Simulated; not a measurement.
Two states of CrBrO

```
Cr O Br
1.0
     3.73738   -0.06056    0.01749
    -0.05067    3.21310   -0.03370
     0.03784   -0.08716    8.44326
Cr O Br
2 2 2
Direct
  0.23243 0.23496 0.10572
  0.74697 0.73852 0.89597
  0.24186 0.76601 0.96724
  0.74455 0.25035 0.04575
  0.25744 0.76174 0.31255
  0.74215 0.24659 0.68341
```

Method: r2SCAN; PAW, plane waves to 500 eV, 5×6×2 (shifted by 0.5, 0, 0 steps) mesh, fermi-dirac occupations (width 0.0469 eV), atoms fixed.

State A: Cr1 up, Cr2 up (collinear spin). State B: Cr1 up, Cr2 down (collinear spin).

Q: Compare the two self-consistent states.

A: State A is lower by 3.8 meV an atom at zero smearing.

| state | free energy (meV/atom) | largest moment in a small sphere (μB) | net moment (μB/cell) | gap on mesh (eV) | pressure (GPa) | largest force (eV/Å) |
| --- | --- | --- | --- | --- | --- | --- |
| A | 0.0 | 2.42 | 6.00 | 1.23 | 8.8 | 2.37 |
| B | 3.8 | 2.38 | 0.00 | 1.57 | 8.7 | 2.33 |

Origin: a strained cell with displaced atoms, so it need not be a known compound. Caveats: an odd or shifted mesh can miss the band edges, so this level's true gap may be smaller; atoms or cell far from equilibrium.

Run times: of two timed runs behind this (inputs of 6 atoms), the shorter needed 93 s of wall time and the longer 1.7 min, on one thread (processor not recorded). The program was a development build.
